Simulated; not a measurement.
The calculation used an electronic-structure code, DFT PBE, scalar-relativistic, plane waves, PAW. All cells share a 420 eV cutoff and Γ-centred k meshes spaced at most about 0.3 Å⁻¹ (about 0.25 or finer for metals, 2π included). No spin polarisation.

Temperature and zero-point effects are left out.

Two forms of Sc2GeTe4 were relaxed alike.

A.

```
CELL_PARAMETERS angstrom
7.13986 0.00000 0.00000
0.00000 4.15115 0.00000
-2.26047 0.00000 7.04676
ATOMIC_POSITIONS crystal
Sc 0.00000 0.00000 0.00000
Sc 0.50000 0.50000 0.00000
Ge 0.50000 0.00000 0.50000
Te 0.75553 0.50000 0.75051
Te 0.25343 0.00000 0.76010
Te 0.24447 0.50000 0.24949
Te 0.74657 0.00000 0.23990
```

B.

```
CELL_PARAMETERS angstrom
2.05445 1.18614 14.63996
-2.05445 1.18614 14.63996
0.00000 -2.37228 14.63996
ATOMIC_POSITIONS crystal
Sc 0.57896 0.57896 0.57896
Sc 0.99855 0.99855 0.99855
Ge 0.42852 0.42852 0.42852
Te 0.12903 0.12903 0.12903
Te 0.87670 0.87670 0.87670
Te 0.28934 0.28934 0.28934
Te 0.70191 0.70191 0.70191
```

Question: Which form is favoured at zero pressure, and by what margin per atom?

Answer: They are level within the accuracy (4 meV/atom apart, with A the lower in these runs). A has space group P2/m (No. 10), 29.8 Å³/atom and a gap of 0.42 eV on its mesh; B has space group R3m (No. 160), 30.6 Å³/atom and no gap. Counting Ge or Te atoms around Sc (for each partner element, those within 1.25 times its shortest distance or 1.15 times the sum of covalent radii, where it is the nearest in units of that sum or under 1.3), A and B both have Sc 6. Both come from invented guesses. The lowest form computed isn't among them: it has space group C2/m (No. 12), 30.3 Å³/atom and lies 15 meV/atom below the best shown.

For metals, differences of a few meV/atom aren't resolved. Weakly bound directions are ill-defined at this level, which has no dispersion term (R3m), and this can change margins and order among such cells. Spin–orbit coupling, which can matter for Te, is left out. Kohn–Sham gaps at this level usually fall short of measured ones. The missing spin–orbit coupling can work the other way here. Cells relaxed within their symmetry can be saddle points. Some structure types and database cells were kept out of the candidates from the start, so a known form may be missing.
